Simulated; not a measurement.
Charge transition levels of an O vacancy in rocksalt BaO

Supercell of 63 atoms (a = 10.981 Å, b = 10.981 Å, c = 10.981 Å, α = 90.00°, β = 90.00°, γ = 90.00°), the single k point (¼, ¼, ¼) without its symmetry partners, the program with PAW and plane waves, without spin–orbit coupling. Each charge state was relaxed with PBEsol; other functionals are single points on PBEsol atoms; where several starts ran, each row takes the lowest. The valence top and gap of the host come from its small cell on a dense mesh, with the band extrema sought between the mesh points, lined up by the mean potential. Energies hold the monopole and alignment terms (assumed dielectric constant 34) and put the Fermi level at the host's valence top.

PBEsol (host gap 1.84 eV):

| charge | energy less that of q = +2 (eV) | moment (μB) | nearest atoms to the placed atom or the middle of the vacant sites (Å) |
| --- | --- | --- | --- |
| +2 | 0.000 | 0 (no spin) | Ba 2.95, Ba 2.95, Ba 2.96, Ba 2.96, Ba 2.96, Ba 2.96 |
| +1* | 1.597 | 1.0 | Ba 2.88, Ba 2.88, Ba 2.88, Ba 2.88, Ba 2.88, Ba 2.88 |
| 0* | 3.890 | 0.1 (absolute 1.9) | Ba 2.88, Ba 2.88, Ba 2.88, Ba 2.88, Ba 2.88, Ba 2.88 |
| −1* | 6.184 | 3.0 | Ba 2.88, Ba 2.88, Ba 2.88, Ba 2.88, Ba 2.88, Ba 2.88 |

Where do the PBEsol transition levels lie? A level (q/q′) is [E(q′) − E(q)]/(q − q′).

Among the charges computed, from the valence top: (+2/+1) at 1.60 eV (with a starred state); (+1/0) at 2.29 eV (with a starred state), above the gap; (0/−1) at 2.29 eV (with a starred state), above the gap.

HSE06 (host gap 3.22 eV):

```tsv
charge	energy less that of q = +2 (eV)	moment (μB)	nearest atoms to the placed atom or the middle of the vacant sites (Å)
+2	0.000	0 (no spin)	Ba 2.95, Ba 2.95, Ba 2.96, Ba 2.96, Ba 2.96, Ba 2.96
+1	2.338	1.0	Ba 2.88, Ba 2.88, Ba 2.88, Ba 2.88, Ba 2.88, Ba 2.88
```

Where do the HSE06 transition levels lie? A level (q/q′) is [E(q′) − E(q)]/(q − q′).

Among the charges computed, from the valence top: (+2/+1) at 2.34 eV.

By HSE06 the formation energies against the elements at the valence top are 0.21 eV (q = +2), 2.54 eV (q = +1). Which of these states is stable with the Fermi level 2.42 eV above the valence top?

E(q) + q·E_F gives 5.05 eV (q = +2), 4.96 eV (q = +1), so q = +1 (charges beyond the list could lie lower).

* the charge sits partly or wholly in a band of the host, so this cell can't place a level with this state, and a match or miss with it says little.

A level within a few tenths of an eV of an edge may be shallow, or near the edge only because that functional's gap is too small. A cell of this size at one k point can't place a shallow carrier.

Semilocal functionals tend to spread a hole or an electron that a hybrid traps, and a hybrid on PBEsol atoms lacks the distortion that traps it.

By PBEsol the host's top filled band at this k point lies 0.24 eV below the valence top and its lowest empty band 0.45 eV above the conduction edge. A charge in those bands shifts the levels by as much, and the point-charge term doesn't apply to it.

Two levels within 0.05 eV of each other coincide within the errors.

A level outside the gap means that one of its two charge states isn't stable for a Fermi level in the gap, in this cell.

In HSE06 the oxygen vacancy is a deep donor, with its (+2/+1) level at 2.34 eV in the upper part of the gap. Removing an oxide ion leaves a cavity whose Madelung potential can hold an electron in an s-like state, spread over the surrounding Ba ions; the moment of 1.0 μB fits such an F⁺ centre. The relaxation fits too: the empty cavity lets the Ba cations repel one another out to 2.95–2.96 Å, while one trapped electron screens that repulsion and draws them back to 2.88 Å.

The neutral PBEsol state doesn't resemble the familiar F centre of alkaline-earth oxides, in which two electrons pair in the cavity. Its absolute moment of 1.9 μB and unchanged Ba distances suggest that the second electron went into a host band, probably because the semilocal gap is too small, or because the run settled in a metastable spin solution. It is therefore no evidence that BaO lacks a bound neutral centre.

Wall time of the runs: PBEsol single point (5 runs), 0.7 to 41 s each on 7 to 8 threads, plus one NVIDIA GB300 GPU for one of the runs; PBEsol relaxation (4 runs, 63 atoms), 5.4 to 9.4 s each on one NVIDIA GB200 or GB300 GPU, with 8 threads; HSE06 single point (7 runs), 3.9 s to 11 min each on 7 to 8 threads, plus one NVIDIA GB300 GPU for 3 of the runs. They ran on 7 to 8 threads of Arm Neoverse V2 (where recorded), plus one NVIDIA GB200 or GB300 GPU for 8 of the runs. Launch command of the longest: `dft run in.yaml --threads 7 --pin off --max-ram 13300MiB --runs-dir r --events-out ev --progress --plain`. This isn't a like-for-like benchmark. Some machines were shared with other jobs. The program was a development build.
